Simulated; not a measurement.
input.yaml

```yaml
crystal:
  lattice:
    - [3.5509734374, 0.0, 0.0]
    - [-1.7754867187, 3.075233205, 0.0]
    - [0.0, 0.0, 11.3963038834]
  atoms:
    - { symbol: La, position: [0.0, 0.0, 1.0] }
    - { symbol: La, position: [0.0, 0.0, 0.5] }
    - { symbol: La, position: [0.3333333333, 0.6666666667, 0.75] }
    - { symbol: La, position: [0.6666666667, 0.3333333333, 0.25] }
hamiltonian:
  xc: lda
  pseudopotentials:
    kind: paw
    paw:
      La: "pseudopotentials/La.paw"
basis:
  ecutwfc: 420
  fft_grid_basis: typed
kpoints:
  mp_grid: { grid: [13, 13, 4], shift: [0, 0, 0] }
magnetization:
  spin_polarized: false
scf:
  occupations: { method: fermi_dirac, width: 0.1 }
output:
  stress: true
```

and its output:

```
Warning: the record states the generating functional pbe (its physics header spells it `PBE`), which answers neither for hamiltonian.xc's functional nor for the lda family's — results may be inconsistent (PPs are generated against a specific XC)
Engine: dft, x86_64-unknown-linux-gnu
Pseudopotentials: kind: paw
Pseudopotential: La, paw, valence charge 11, recommended cutoff 420 eV (normal) 
Functional definition: SPW92
  exchange = slater_x
  correlation = pw_c
Crystal: 4 atoms, lattice volume = 124.448 Å³
Basis set: ecut = 420 eV, 2409 PW (Γ)
Bands: 27, of which v1, the nominal top of the filled ones, is band 22 counted from 1 (21 counted from 0)
Symmetry: 24 space group operations
Space group: P63/mmc (ITA 194), of the structure as read, at distance tolerance 5.0e-5 Å
k-points: 63 of 676
Non-local potential: La, projectors of the file, l = 0: 3, l = 1: 2, l = 2: 2, l = 3: 3
PAW form: soft (Blöchl's): semilocal exchange-correlation on the pseudo side does not see the compensation charge
PAW frozen core: La, regenerated for the run's functional, and the local potential with it (the file was generated under x = pbe(κ = 0.804, μ = 0.2195149727645171), c = pbe(β = 0.06672455060314922))
PAW one-centre angular grid: La, 590 points (default); XC on 64 Gauss nodes
Initial density: superposition of atomic densities (neutral atoms: chi_scale 0, normalization atom), corrected by the library's trained network
Initial wavefunctions: pseudopotential atomic-orbital guess
Functional: x = slater, c = lda
SCF iter   1: F=—  HF=-24304.694716 eV  |F-HF|=—  |Δ(HF+E_count)|=         —  Δρ=6.59e-3  dr2=4.84e-2  ethr=1.77e-3  ⟨swp⟩=5.2  Hψ=8001  notcnv=0
SCF iter   2: F=—  HF=-24304.684199 eV  |F-HF|=—  |Δ(HF+E_count)|=   1.05e-2  Δρ=3.69e-3  dr2=1.72e-2  ethr=1.10e-4  ⟨swp⟩=3.4  Hψ=3860  notcnv=0
SCF iter   3: F=—  HF=-24304.680589 eV  |F-HF|=—  |Δ(HF+E_count)|=   3.61e-3  Δρ=7.49e-4  dr2=9.72e-4  ethr=3.92e-5  ⟨swp⟩=2.8  Hψ=2607  notcnv=0
SCF iter   4: F=—  HF=-24304.680391 eV  |F-HF|=—  |Δ(HF+E_count)|=   1.98e-4  Δρ=1.20e-4  dr2=1.47e-5  ethr=2.21e-6  ⟨swp⟩=1.4  Hψ=1861  notcnv=0
SCF iter   5: F=—  HF=-24304.680394 eV  |F-HF|=—  |Δ(HF+E_count)|=   3.19e-6  Δρ=2.88e-5  dr2=2.31e-6  ethr=3.33e-8  ⟨swp⟩=2.5  Hψ=3110  notcnv=0
SCF iter   6: F=—  HF=-24304.680394 eV  |F-HF|=—  |Δ(HF+E_count)|=   2.62e-7  Δρ=8.69e-6  dr2=1.74e-7  ethr=5.26e-9  ⟨swp⟩=2.0  Hψ=2281  notcnv=0
SCF iter   7: F=-24304.680394 eV  HF=-24304.680394 eV  |F-HF|=3.14e-9  |Δ(HF+E_count)|=   1.88e-8  Δρ=1.96e-6  dr2=6.68e-9  ethr=2.27e-10  ⟨swp⟩=4.4  Hψ=6363  notcnv=0
SCF 1 converged in 7 iterations: F = -24304.680394 eV  dr2 = 6.68e-9
SCF converged after 7 iterations
Free energy (F): -24304.680394 eV
Harris-Foulkes:  -24304.680394 eV  (|F-HF|=3.14e-9)
Internal energy: -24304.494762 eV  (E = F + TS)
E sigma→0 (E₀):  -24304.587578 eV
Entropy (-TS):   -0.185632 eV (-46.408 meV/atom)
Fermi energy:    13.240952 eV
--- Per-component energies (eV) ---
  E_band       = -77.052709
  E_kinetic    = 785.315949
  E_local      = -1111.636525  (includes V_loc(G=0)·N_el)
  E_nonlocal   = 396.067289
  E_hartree    = 358.102863
  E_xc         = -558.821101
  E_vxc        = -596.828216  (∫ρ·V_xc dr)
  E_paw        = -20974.922894  (= ΣΔE_a)
  E_vpaw       = -266.176028  (= ΣTr[D̂ρ^β])
  E_aug_tail   = -0.000001  (compensation charges beyond the density's cutoff)
  E_ewald      = -3199.891208
  E_core_change = 1.290865  (= ΣΔE_core)
  E_smearing   = -0.185632  (= −TS)
  E_closure    = -0.000000  (closes the sum)
  Σ components = -24304.680394   (vs F -24304.680394, Δ=0.00e0)
--- Stress (GPa, compression-positive) ---
        1.064575       0.000000       0.000000
        0.000000       1.064575       0.000000
        0.000000       0.000000       1.329617
  P = ⅓ Tr σ = 1.1529 GPa (11.529 kbar)
```

Run time: a run of the calculation behind this (4 atoms in its input) took 2.7 s (wall time) on 4 threads (processor not recorded). The program was a development build.
